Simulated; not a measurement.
**LuHg (CsCl type): zero-pressure volume and bulk modulus with PBE + D4**

One table from this session's results is given with a row withheld; the runs are named, their logs left out.

Method: DFT PBE + D4, scalar-relativistic, plane waves, PAW.

## The structure to begin with

Symmetry: Pm-3m, No. 221, cubic system. The conventional cell has a = 3.607 Å, b = 3.607 Å, c = 3.607 Å, α = 90.00°, β = 90.00°, γ = 90.00°. Lu (site symmetry m-3m) has 8 Hg at 3.12 Å as nearest neighbours. Hg (site symmetry m-3m) is surrounded by 8 Lu at 3.12 Å.

Structure file:

```cif
data_structure
_symmetry_space_group_name_H-M 'P 1'
_symmetry_Int_Tables_number 1
_cell_length_a 3.6070
_cell_length_b 3.6070
_cell_length_c 3.6070
_cell_angle_alpha 90.000
_cell_angle_beta 90.000
_cell_angle_gamma 90.000
_cell_volume 46.93
loop_
_atom_site_label
_atom_site_type_symbol
_atom_site_fract_x
_atom_site_fract_y
_atom_site_fract_z
_atom_site_occupancy
Lu1 Lu 0.00000 0.00000 0.00000 1
Hg1 Hg 0.50000 0.50000 0.50000 1
```

An earlier run on this cell at PBE gave 2.94 GPa at 23.464 Å³/atom (8×8×8 mesh), no gap.

Set-up of the first run:

input.yaml reads:

```yaml
crystal:
  lattice:
    - [3.6069977059, 0.0, 0.0]
    - [0.0, 3.6069977059, 0.0]
    - [0.0, 0.0, 3.6069977059]
  atoms:
    - { symbol: Lu, position: [0.0, 0.0, 0.0] }
    - { symbol: Hg, position: [0.5, 0.5, 0.5] }
basis:
  ecutwfc: 420
  ecutrho_ratio: 4
kpoints:
  mp_grid: { grid: [8, 8, 8] }
hamiltonian:
  xc: pbe
  dispersion: d4
scf:
  occupations: { method: gaussian, width: 0.05 }
output:
  forces: true
  stress: true
  eigenvalues: true
```

Started as:

```sh
dft run input.yaml --threads 4 --pin off --max-ram 6144MiB --backend cpu --events-out ev --progress --plain --runs-dir out
```

Among the steps run: At the given cell; Stepping to 23.558 Å³/atom; Stepping to 23.637 Å³/atom; Volume × 0.98 of the new zero; Volume × 1.02 of the new zero; Volume × 0.96 of the new zero; Volume × 1.04 of the new zero.

One of the session's tables, all rows but one given; the rest of the session is left out.

It belongs to the step «Energy and pressure against volume». 

| volume (Å³/atom) | energy (meV/atom) | pressure (GPa) |
| --- | --- | --- |
| 22.692 | 9.77 | 3.49 |
| 23.165 | ? | ? |
| 23.637 | 0.00 | 0.00 |
| 24.110 | 2.25 | -1.45 |
| 24.583 | 8.49 | -2.73 |

Estimate the missing values for volume (Å³/atom) = 23.165.

Worked estimate for «energy (meV/atom)». A straight line through the neighbours (22.692, 9.77) and (23.637, 0.00) gives 9.77 + (0.00 − 9.77) × (23.165 − 22.692) / (23.637 − 22.692) = 4.88; a parabola fitted to 3 rows on both sides gives 2.50.

**Answer.** energy (meV/atom): 2.31; pressure (GPa): 1.64. In «energy (meV/atom)» the line misses by +2.57 and the parabola by +0.19.

Cost: 8 of the runs behind this (inputs of 2 atoms) took 0.66 to 1.3 s of wall time each (median 0.86 s), on 4 threads of Arm Neoverse V2. Among them: PBE single point, 1.3 s. The hosts were shared with other jobs. The program was a development build.
